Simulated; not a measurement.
One change: `CCO` becomes `CCCCO`.

PBE0-D4/def2-TZVP geometries, multiplicity 1. Each molecule was computed in one conformer, which needn't be the lowest.

| property | `CCO` |
| --- | --- |
| zero-point energy (PBE0-D4/def2-TZVP) / kJ/mol | 210.5 |
| size of the dipole moment (PBE/def2-TZVPP) / D | 1.56 |
| HOMO energy (B3LYP/def2-TZVPP) / eV | -7.60 |
| HOMO–LUMO gap (PBE/def2-TZVPP) / eV | 6.37 |
| HOMO–LUMO gap (ωB97M-V/def2-TZVPP) / eV | 12.78 |
| HOMO energy (ωB97M-V/def2-TZVPP) / eV | -10.29 |

Q: Give the same properties after the change, and the shifts. (Estimate.)

A: Computed: 
```
                                      property  `CCCCO`  shift
zero-point energy (PBE0-D4/def2-TZVP) / kJ/mol    360.6  150.1
size of the dipole moment (PBE/def2-TZVPP) / D     1.60   0.04
           HOMO energy (B3LYP/def2-TZVPP) / eV    -7.50   0.10
           HOMO–LUMO gap (PBE/def2-TZVPP) / eV     6.32  -0.05
       HOMO–LUMO gap (ωB97M-V/def2-TZVPP) / eV    12.68  -0.10
         HOMO energy (ωB97M-V/def2-TZVPP) / eV   -10.18   0.11
```

The zero-point energy changes by 150.1 kJ/mol with +18 modes. Dipoles are sizes alone; their direction can turn.

B3LYP here is the variant with VWN-RPA as its local correlation; programs differ in this.

Positive LUMOs are unbound, so they and the gaps depend on the basis.

Wall-clock times of runs on species here (9 to 15 atoms): PBE0-D4/def2-TZVPP single point (2 runs), 2.2 to 3.4 s each; B97M-V/def2-TZVPP single point (2 runs), 5.5 to 11 s each; PBE0-D4/def2-TZVP relaxation (2 runs), 14 to 23 s each; PBE0-D4/def2-TZVP vibrational analysis (2 runs), 63 s to 3.7 min each. They ran on 2 to 4 threads of Arm Neoverse V1 (where recorded). Some hosts were shared, and the program was a development build.
